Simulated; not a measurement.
Single point with r2SCAN, no spin polarisation. Cutoff 500 eV, PAW datasets, 5×5×5 Γ-centred k mesh, fermi-dirac filling (width 0.0183 eV).

Computed maps in the lattice plane spanned by a (left to right, 4.49 Å, 14 points from zero) and b (bottom to top, 4.47 Å, 14 points from zero), 90° apart, at height 0.488 along c. The fields are smooth PAW ones with compensation charges, not the true ones near nuclei.

Valence density. Digits on a logarithmic scale: 0 up to 0.03 e/Å³, each further digit a factor of 1.6, 9 from 1.3 e/Å³ up:
```
21124677532122
32236999853344
54247999964456
64347999964577
65336999854577
54334677544566
55543444443445
67754457764345
78864589986335
78865799997435
67654799997434
44433589996323
22212467764111
11112345432101
```

ELF. Ten even steps from '0' (0.01) to '9' (0.82):
```
00002676300000
10016999940022
51018977960266
73018977950488
62006999830488
31001576300255
12210000000011
57740026751002
89960289995004
99950597798005
78730697798103
34310499996001
00000036762000
00000000000000
```

Task: The cell is HOF. Which atoms lie within 0.2 Å of this plane, and where (fractions of a and b)?

Result: F at (0.46, 0.75), F at (0.54, 0.25). The whole cell:
```yaml
crystal:
  lattice:
    - [4.48916, 0.00000, 0.00000]
    - [0.00000, 4.47178, 0.00000]
    - [-0.76823, 0.00000, 4.49435]
  atoms:
    - { symbol: H, position: [0.30785, 0.02654, 0.21255] }
    - { symbol: H, position: [0.69215, 0.52654, 0.28745] }
    - { symbol: H, position: [0.69215, 0.97346, 0.78745] }
    - { symbol: H, position: [0.30785, 0.47346, 0.71255] }
    - { symbol: F, position: [0.45597, 0.75310, 0.48786] }
    - { symbol: F, position: [0.54403, 0.25310, 0.01214] }
    - { symbol: F, position: [0.54403, 0.24690, 0.51214] }
    - { symbol: F, position: [0.45597, 0.74690, 0.98786] }
    - { symbol: O, position: [0.05622, 0.32448, 0.34253] }
    - { symbol: O, position: [0.94378, 0.82448, 0.15747] }
    - { symbol: O, position: [0.94378, 0.67552, 0.65747] }
    - { symbol: O, position: [0.05622, 0.17552, 0.84253] }
```

Origin: a known structure type with other elements, at an estimated volume, so it need not be a known compound. Caveats: many states at the Fermi level without spin polarisation, so a magnetic state may lie lower.

Time and hardware: the run behind this (12 atoms in its input) took 80 s of wall time on one thread (processor not recorded). The program was a development build.
